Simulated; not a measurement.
Computed with DFT PBE, scalar-relativistic, plane waves, PAW. All cells share a 420 eV cutoff and Γ-centred k meshes spaced at most about 0.3 Å⁻¹ (about 0.25 or finer for metals, 2π included). No spin polarisation.

Each guess is relaxed in cell and atoms at zero pressure, on a coarse mesh first where it starts far from rest and then on a converged one. The steps can't lower the symmetry of the start, but it can rise. Energies are static (0 K, no zero-point motion).

Two unrelaxed guesses for Al2BAs3:

Guess 1.

```cif
data_structure
_symmetry_space_group_name_H-M 'P4mm'
_symmetry_Int_Tables_number 99
_cell_length_a 3.3703
_cell_length_b 3.3703
_cell_length_c 8.4242
_cell_angle_alpha 90.000
_cell_angle_beta 90.000
_cell_angle_gamma 90.000
_cell_volume 95.69
loop_
_atom_site_label
_atom_site_type_symbol
_atom_site_symmetry_multiplicity
_atom_site_Wyckoff_symbol
_atom_site_fract_x
_atom_site_fract_y
_atom_site_fract_z
_atom_site_occupancy
Al1 Al 1 a 0.00000 0.00000 0.98798 1
Al2 Al 1 b 0.50000 0.50000 0.50472 1
B1 B 1 b 0.50000 0.50000 0.16816 1
As1 As 1 a 0.00000 0.00000 0.66665 1
As2 As 1 a 0.00000 0.00000 0.33671 1
As3 As 1 b 0.50000 0.50000 0.83578 1
```

Guess 2.

```cif
data_structure
_symmetry_space_group_name_H-M 'R-3m:H'
_symmetry_Int_Tables_number 166
_cell_length_a 5.0100
_cell_length_b 5.0100
_cell_length_c 13.3506
_cell_angle_alpha 90.000
_cell_angle_beta 90.000
_cell_angle_gamma 120.000
_cell_volume 290.20
loop_
_atom_site_label
_atom_site_type_symbol
_atom_site_symmetry_multiplicity
_atom_site_Wyckoff_symbol
_atom_site_fract_x
_atom_site_fract_y
_atom_site_fract_z
_atom_site_occupancy
Al1 Al 6 c 0.00000 0.00000 0.87858 1
B1 B 3 b 0.66667 0.33333 0.83333 1
As1 As 9 e 0.50000 0.50000 0.00000 1
```

Task: Which guess leads to the lower structure, and by how much?

Result: Guess 1 ends lower, by 0.33 eV/atom. Guess 1: P4mm at 15.9 Å³/atom → P4mm at 17.4 Å³/atom; Guess 2: R-3m at 16.1 Å³/atom → R-3m at 17.6 Å³/atom. The shortest distance is 2.04 Å (B–As) in the end of guess 1 and 2.38 Å (B–As) in the end of guess 2. End of guess 1. Conventional cell: a = 3.583 Å, c = 8.108 Å. Al on its first site is surrounded by 6 As at 2.50–2.63 Å; around B lie 1 As at 2.04 Å, 1 Al at 2.16 Å and 4 As at 2.53 Å; As on its first site has 1 Al at 2.50 Å, 4 Al at 2.66 Å and 1 As at 2.98 Å; 3 more sites not described. End of guess 2. Conventional cell: a = 6.348 Å, c = 9.070 Å. Al has 1 Al at 2.49 Å and 3 As at 2.55 Å; B is surrounded by 6 As at 2.38 Å; As is surrounded by 2 B at 2.38 Å and 2 Al at 2.55 Å.

Ends held by symmetry can be saddle points. Neither end is the lowest form computed: that has Al and B ordered on zinc blende sites, space group I-4m2 (No. 119) and lies 0.35 eV/atom below the better end. Even the lowest of the cells shown lies +0.20 eV/atom against the elements. Some structure types and database cells were kept out of the candidates from the start, so a known form may be missing.
